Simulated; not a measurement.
The calculation used DFT PBE, scalar-relativistic, plane waves, PAW. Cutoff 420 eV, Γ-centred meshes of about 0.25 Å⁻¹ or finer for metals and 0.3 Å⁻¹ for insulators (2π included), Gaussian smearing. No spin polarisation.

Relaxed structures of SiBN2, with energies over the first row. Coordination counts N atoms around B and Si (those within 1.25 times the shortest such distance or 1.15 times the sum of covalent radii, 1.27 where that leaves under three).

```
#    form                  sites  V (Å³/atom)  coordination  ΔE (meV/atom)
1  Pna2_1  Si 4a; B 4a; N 4a, 4a         10.0     Si 3, B 3              0
2    C2/c      Si 4e; B 4e; N 8f          9.0     Si 4, B 4            229
```

A further structure, relaxed alike:

```
Si B N
1.0
     2.69193    0.00000    0.00000
    -1.34597    2.33128    0.00000
     0.00000    0.00000   16.17283
Si B N
2 2 4
Direct
  0.00000 0.00000 0.07531
  0.00000 0.00000 0.92468
  0.33333 0.66667 0.37242
  0.66667 0.33333 0.62758
  0.66667 0.33333 0.37241
  0.33333 0.66667 0.62759
  0.33333 0.66667 0.11658
  0.66667 0.33333 0.88342
```

Question: Place it among the others.

Answer: It is the lowest, 59 meV/atom below row 1, with space group P-3m1 (No. 164) and 12.7 Å³/atom. Counting N atoms around B and Si, this cell and row 1 both have Si 3, B 3. This cell holds Si–Si pairs (shortest 2.44 Å); in row 1 the shortest Si–Si distance is 2.94 Å. Si has 3 N at 1.69 Å and 1 Si at 2.44 Å; around B lie 3 N at 1.55 Å; N on its first site has 3 B at 1.55 Å; N on its second site has 3 Si at 1.69 Å.

No dispersion correction is applied, so the spacing and binding between layers, chains or molecules are poorly described (P-3m1), and this can change margins and order among such cells. Trial moments fell under 0.15 μB along the way in Pna2_1 and C2/c; another start might hold them. With atoms moved at random, the further cell came back. Row 1 and row 2 had no clear such test and can be saddle points. Some types were kept out of the candidates beforehand, so the set may lack a known form.

Wall times, where recorded: PBE single point (4 runs, 8 to 16 atoms), 17 s to 1.9 min each on one thread; PBE cell relaxation (3 runs, 8 to 16 atoms), 16 s to 8.1 min each on one thread; PBE phonon run, 6 min on 3 threads. They ran on Arm Neoverse V1. Launch command of the longest: `dft run input.yaml --threads 1 --pin off --max-ram 2560MiB --backend cpu --events-out ev --progress --plain --runs-dir out`. The times give a sense of scale, and aren't a controlled comparison. The hosts were shared, so the times are rough. The program was a development build.
